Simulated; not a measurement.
Elements on the sites of an ideal rock salt lattice, at a guessed lattice constant:

```yaml
crystal:
  lattice:
    - [2.27735, 2.27735, 4.55470]
    - [-2.27735, -2.27735, 4.55470]
    - [6.83205, -4.55470, 2.27735]
  atoms:
    - { symbol: N, position: [0.95000, 0.75000, 0.60000] }
    - { symbol: N, position: [0.85000, 0.25000, 0.80000] }
    - { symbol: N, position: [0.35000, 0.75000, 0.80000] }
    - { symbol: N, position: [0.75000, 0.75000, 0.00000] }
    - { symbol: N, position: [0.15000, 0.75000, 0.20000] }
    - { symbol: N, position: [0.05000, 0.25000, 0.40000] }
    - { symbol: N, position: [0.55000, 0.75000, 0.40000] }
    - { symbol: N, position: [0.45000, 0.25000, 0.60000] }
    - { symbol: N, position: [0.25000, 0.25000, 0.00000] }
    - { symbol: N, position: [0.65000, 0.25000, 0.20000] }
    - { symbol: Zr, position: [0.10000, 0.50000, 0.80000] }
    - { symbol: Zr, position: [0.60000, 0.00000, 0.80000] }
    - { symbol: Zr, position: [0.00000, 0.00000, 0.00000] }
    - { symbol: Zr, position: [0.70000, 0.50000, 0.60000] }
    - { symbol: Zr, position: [0.50000, 0.50000, 0.00000] }
    - { symbol: W, position: [0.20000, 0.00000, 0.60000] }
    - { symbol: W, position: [0.40000, 0.00000, 0.20000] }
    - { symbol: W, position: [0.30000, 0.50000, 0.40000] }
    - { symbol: W, position: [0.80000, 0.00000, 0.40000] }
    - { symbol: W, position: [0.90000, 0.50000, 0.20000] }
```

Cell and atoms were relaxed without symmetry on coarser meshes and computed once more. Level of theory: DFT PBE, scalar-relativistic, plane waves, PAW.

Plane waves to 420 eV, a k mesh through Γ of 7×7×4 on the computed 20-atom cell and Gaussian smearing (0.10 eV); no spin polarisation.

The relaxation ran on 3×3×2 (shifted) and then 4×4×3 k points with a smearing of 0.1 eV, from sites shaken by 0.02 Å.

Q: What does the relaxation give?

A: A volume of 11.15 Å³/atom and no gap on the mesh. It lies 0.84 eV/atom below the elements' standard states (static lattices, no corrections for gases). The atoms leave their sites by 0.19 Å (root mean square) and 0.34 Å at most, and the cell stretches by up to 2.7 % at fixed volume.

```
CELL_PARAMETERS angstrom
2.24110 2.14521 4.56197
-2.15610 -2.22615 4.55903
6.71493 -4.49015 2.38457
ATOMIC_POSITIONS crystal
N 0.96603 0.76261 0.57330
N 0.85458 0.26080 0.79845
N 0.36154 0.75003 0.80751
N 0.73961 0.74805 0.01850
N 0.10535 0.71971 0.22639
N 0.07227 0.24519 0.40869
N 0.54986 0.78600 0.38883
N 0.44759 0.24337 0.58936
N 0.24649 0.25463 0.00094
N 0.60286 0.21888 0.20668
Zr 0.10683 0.51122 0.79216
Zr 0.61234 0.00476 0.79604
Zr 0.99815 0.00003 0.00426
Zr 0.70011 0.51186 0.59284
Zr 0.49474 0.50863 0.00978
W 0.19254 0.97871 0.62073
W 0.35145 0.99749 0.20500
W 0.34966 0.51643 0.38870
W 0.80372 0.04704 0.38621
W 0.89907 0.47095 0.20607
```

Spin-orbit coupling is left out, which matters for the bands of heavy elements.

Cost: 2 runs of about 19 core-minutes in all (earlier runs that led there not counted), on Arm Neoverse V1 (shared hosts).